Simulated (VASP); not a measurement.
Wanted: the native input for a VASP 6.6.1 run.

| Property | Result |
| --- | --- |
| Task | electron localisation function |
| Functional | PBE |
| Potentials or basis | VASP PAW PBE potentials, release 64 (F, C) |
| Cutoff | 520 eV |
| k mesh | 1 × 1 × 1 |
| Occupations | gaussian, width 0.01 eV |
| Spin | no spin polarisation |
| Further INCAR settings | ALGO = Normal; EDIFF = 1e-06 |

The structure of F4C lies in POSCAR:

```
CF4
1.0
   12.0000000000      0.0000000000      0.0000000000
    0.0000000000     11.0000000000      0.0000000000
    0.0000000000      0.0000000000     11.0000000000
F C
4 1
Direct
    0.4174333300      0.4852545500      0.5919863600
    0.5847333300      0.4373818200      0.5402227300
    0.4496083300      0.4115000000      0.4141954500
    0.5046583300      0.5923181800      0.4586954500
    0.4891083300      0.4816181800      0.5012772700
```

The input as run:

INCAR

```
ALGO = Normal ; EDIFF = 1E-6
ENCUT = 520 ; GGA = PE
ISIF = 2 ; ISMEAR = 0
LASPH = T ; LCHARG = T
LELF = T ; LREAL = F
LWAVE = F ; NELM = 60
PREC = Accurate ; SIGMA = 0.01
```

KPOINTS

```
k-points
0
Gamma
  1 1 1
```

Potentials or basis: VASP PAW PBE potentials, release 64 (F, C).

The run is started by

```sh
$ cat potpaw_PBE.64/F/POTCAR potpaw_PBE.64/C/POTCAR > POTCAR
$ mpirun -np 1 vasp_gam > vasp.out
```

Results of the run:

- Largest force: 1.517 eV/Å
- Gap between the frontier levels: 9.85 eV

Wall time 79 s on 1 thread of Intel(R) Xeon(R) Platinum 8488C (Sapphire Rapids) (shared host), peak memory 1.1 GiB.
